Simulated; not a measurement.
# Rocksalt alloy of MgO and CdO (8 of 32 Mg sites exchanged), 64 atoms

PAW, plane waves. PBEsol relaxation of volume and atoms (shape held) at the single k point (¼, ¼, ¼) without its symmetry partners; single points on the relaxed atoms at the Γ point alone, onto which points of the small cell's zone fold. Arrangement: unlike neighbours preferred. No spin–orbit coupling unless named.

Relaxed structure:

```
CELL_PARAMETERS angstrom
8.76369 0.00000 0.00000
0.00000 8.76369 0.00000
0.00000 0.00000 8.76369
ATOMIC_POSITIONS crystal
O 0.25020 0.01521 0.01258
O 0.24931 0.00131 0.48432
O 0.24937 0.48839 0.00198
O 0.24964 0.49898 0.49782
O 0.74977 0.00202 0.00210
O 0.74960 0.00082 0.49689
O 0.74960 0.49956 0.00087
O 0.74957 0.50012 0.49899
O 0.01288 0.25049 0.99978
O 0.00106 0.24985 0.50102
O 0.00106 0.75173 0.99915
O 0.00007 0.75111 0.50041
O 0.48647 0.25020 0.99950
O 0.49820 0.24973 0.50075
O 0.49819 0.75141 0.99906
O 0.49915 0.75126 0.50056
O 0.99720 0.00061 0.24951
O 0.98698 0.99999 0.74930
O 0.99901 0.50074 0.25004
O 0.99720 0.50019 0.74990
O 0.50207 0.00064 0.24965
O 0.51234 0.00028 0.74960
O 0.50016 0.50067 0.24998
O 0.50207 0.50035 0.74994
O 0.24942 0.25267 0.23768
O 0.25016 0.26329 0.76450
O 0.24962 0.74856 0.24828
O 0.24928 0.73501 0.75061
O 0.74958 0.25156 0.24885
O 0.74975 0.25280 0.75133
O 0.74957 0.74970 0.24941
O 0.74959 0.74756 0.75012
Mg 0.99997 0.00369 0.00243
Mg 0.99694 0.00070 0.49689
Mg 0.00253 0.49781 0.00039
Mg 0.99984 0.50011 0.49956
Mg 0.49929 0.00377 0.00236
Mg 0.50237 0.00075 0.49686
Mg 0.49673 0.49784 0.00035
Mg 0.49937 0.50010 0.49952
Mg 0.24970 0.25260 0.00190
Mg 0.24964 0.00380 0.24740
Mg 0.24954 0.49808 0.24737
Mg 0.24961 0.49811 0.75313
Mg 0.74964 0.00097 0.24931
Mg 0.74965 0.00084 0.75010
Mg 0.74960 0.50032 0.24962
Mg 0.74963 0.50001 0.75027
Mg 0.00256 0.25109 0.24710
Mg 0.99999 0.25314 0.75298
Mg 0.99984 0.75026 0.24941
Mg 0.99693 0.74761 0.74999
Mg 0.49673 0.25104 0.24713
Mg 0.49928 0.25307 0.75307
Mg 0.49939 0.75023 0.24940
Mg 0.50238 0.74755 0.75004
Cd 0.24964 0.25084 0.50000
Cd 0.24963 0.75071 0.00013
Cd 0.24963 0.74975 0.49906
Cd 0.74967 0.25084 0.00015
Cd 0.74964 0.25058 0.50000
Cd 0.74963 0.75072 0.99987
Cd 0.74962 0.75036 0.49966
Cd 0.24967 0.00175 0.75105
```

Problem. What are the mean bond lengths by pair (pairs within 1.2 times the sum of covalent radii, less contacts 15 % beyond the pair's median; cation–cation pairs of compounds aside; long ionic contacts are cut short by that bound)?

Solution. Cd–O 2.221 ± 0.053 Å (standard deviation, 48 bonds); Mg–O 2.182 ± 0.037 Å (standard deviation, 144 bonds).

Problem. What gap lies between the top filled and the lowest empty level in the single points?

Solution. HSE06 2.70 eV (3.3 min on 7 threads of Neoverse-V2); r²SCAN 1.82 eV (17 s on 7 threads of Neoverse-V2).
